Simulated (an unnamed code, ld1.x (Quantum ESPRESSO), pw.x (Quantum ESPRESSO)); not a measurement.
What a changed setting does to a pw.x run (diamond V)

Potential: ultrasoft, ld1.x (Quantum ESPRESSO) 7.5, PBEsol; core [Ne], reference 3s2 3p6 3d3 4s2 4p0; waves: 3s (bound): rcut 1.25, rcutus 1.35 bohr; 4s (bound): rcut 1.25, rcutus 1.35 bohr; 3p (bound): rcut 1.40, rcutus 2.14 bohr; 4p (bound, empty): rcut 1.40, rcutus 2.14 bohr; 3d (bound): rcut 1.90, rcutus 2.30 bohr; 3d channel at 0.25 Ry: rcut 1.90, rcutus 2.30 bohr; local part: all-electron potential smoothed inside 2.20 bohr (lloc = -1); core correction: none; augmentation: PSQ, inside the norm-conserving radii.

The reference run (k-mesh 9³, cutoffs 55/440 Ry, Fermi–Dirac 0.01 Ry, mixing_beta 0.4, conv_thr 1e-9, no spin) gives -0.75 GPa at 17.636 Å³/atom, where all-electron LAPW gives 0.05 GPa. This run, with its own iteration cap, changes electron_maxstep to 4, a wrong or extreme entry chosen on purpose.

```
&control
  calculation='scf', prefix='x', pseudo_dir='./', outdir='./tmp', tstress=.true., disk_io='none'
/
&system
  ibrav=0, nat=2, ntyp=1, ecutwfc=55, ecutrho=440, nbnd=22,
  occupations='smearing', smearing='fd', degauss=0.01
/
&electrons
  conv_thr=1e-09, mixing_beta=0.4, electron_maxstep=4
/
ATOMIC_SPECIES
V 1.0 V.UPF
CELL_PARAMETERS angstrom
  0.00000000 2.60295522 2.60295522
  2.60295522 0.00000000 2.60295522
  2.60295522 2.60295522 0.00000000
ATOMIC_POSITIONS crystal
V 0.0000 0.0000 0.0000
V 0.2500 0.2500 0.2500
K_POINTS automatic
9 9 9 0 0 0
```

```bash
pw.x < V.scf.in > V.scf.out
```

Task: How does the run end?

Result: It does not reach self-consistency within its iteration cap.

```
Message from routine setup:
     using ibrav=0 with symmetry is DISCOURAGED, use correct ibrav instead
     lattice parameter (alat)  =       6.9563  a.u.
     unit-cell volume          =     238.0273 (a.u.)^3
     number of electrons       =        26.00
     number of Kohn-Sham states=           22
     kinetic-energy cutoff     =      55.0000  Ry
     charge density cutoff     =     440.0000  Ry
     scf convergence threshold =      1.0E-09
     Exchange-correlation= PBESOL
     number of k points=    35  Fermi-Dirac smearing, width (Ry)=  0.0100
     iteration #  1     ecut=    55.00 Ry     beta= 0.40
     total energy              =    -287.12421058 Ry
     estimated scf accuracy    <       0.06083806 Ry
     iteration #  2     ecut=    55.00 Ry     beta= 0.40
     total energy              =    -287.12860314 Ry
     estimated scf accuracy    <       0.00951189 Ry
     iteration #  3     ecut=    55.00 Ry     beta= 0.40
     total energy              =    -287.12868905 Ry
     estimated scf accuracy    <       0.00224874 Ry
     iteration #  4     ecut=    55.00 Ry     beta= 0.40
     total energy              =    -287.12930577 Ry
     estimated scf accuracy    <       0.00019542 Ry
     convergence NOT achieved after   4 iterations: stopping
     Message from routine punch:
     Nothing written, as per user request (disk_io='none')
```

The run took about 12 s on one core of a shared host (Neoverse-V2, 32 threads, 247 GiB, load 14).
